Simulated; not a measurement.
Level of theory: DFT PBE, scalar-relativistic, plane waves, PAW. All cells share a 420 eV cutoff and Γ-centred k meshes spaced about 0.3 Å⁻¹ or finer (0.25 for metals, 2π included). No spin polarisation.

These are static total energies at zero pressure.

Two forms of Al₃Cu₂ were relaxed alike.

A.

```
Al Cu
1.0
     1.41876    0.81912   10.31021
    -1.41876    0.81912   10.31021
     0.00000   -1.63824   10.31021
Al Cu
3 2
Direct
  0.20357 0.20357 0.20357
  0.79643 0.79643 0.79643
  0.00000 0.00000 0.00000
  0.60129 0.60129 0.60129
  0.39871 0.39871 0.39871
```

B.

```
Al Cu
1.0
    -2.03060    2.47865    3.66460
     2.03060   -2.47865    3.66460
     2.03060    2.47865   -3.66460
Al Cu
3 2
Direct
  0.69149 0.19149 0.50000
  0.30851 0.80851 0.50000
  0.00000 0.00000 0.00000
  0.26092 0.50000 0.76092
  0.73908 0.50000 0.23908
```

Question: Which would you expect to be lower, and how large is the difference?

Answer: They are level within the accuracy (2 meV/atom apart, with A the lower in these runs). A has Al and Cu ordered on fcc sites, space group R-3m (No. 166), 14.4 Å³/atom and no gap on its mesh; B has space group Immm (No. 71), 14.8 Å³/atom and no gap. Counting all near atoms (those within 1.25 times the shortest distance at each site; a plus sign parts nearer from farther groups; a slash parts the counts of unlike sites), A has Al 12, Cu 12 and B has Al 4+4/11, Cu 10. In A, Al on a site of symmetry 3m has 3 Cu at 2.58 Å and 9 Al at 2.81–2.84 Å; around Al on a site of symmetry -3m lie 6 Cu at 2.60 Å and 6 Al at 2.84 Å; Cu is surrounded by 6 Al at 2.58–2.60 Å and 6 Cu at 2.84 Å. In B, Al on a site of symmetry mm2 is surrounded by 6 Cu at 2.60–2.74 Å, 3 Al at 2.81–2.85 Å, 2 Al at 3.04 Å and 4 Al at 3.32 Å; Al on a site of symmetry mmm is surrounded by 4 Cu at 2.41 Å, 4 Al at 2.85 Å and 4 Al at 3.04 Å; around Cu lie 1 Cu at 2.37 Å, 2 Al at 2.41 Å, 1 Cu at 2.59 Å and 6 Al at 2.60–2.74 Å. Both come from trial cells of a structure search, whose lowest cell (P-3m1, 15.0 Å³/atom) lies 61 meV/atom below the lower of the two.

The k mesh leaves some 4 meV/atom of noise in the energy of each metallic cell. Cells relaxed within their symmetry can be saddle points. Some types were kept out of the candidates beforehand, so the set may lack a known form.

Time and hardware: 3 of the runs behind this (PBE cell relaxation; inputs of 5 atoms) took 50 s to 2 min of wall time each, on one thread of AMD EPYC 7R43 (Zen 3). Launch command: `dft run input.yaml --threads 1 --pin off --max-ram 2560MiB --backend cpu --events-out ev --progress --plain --runs-dir out`. The hosts were shared, and the program was a development build.
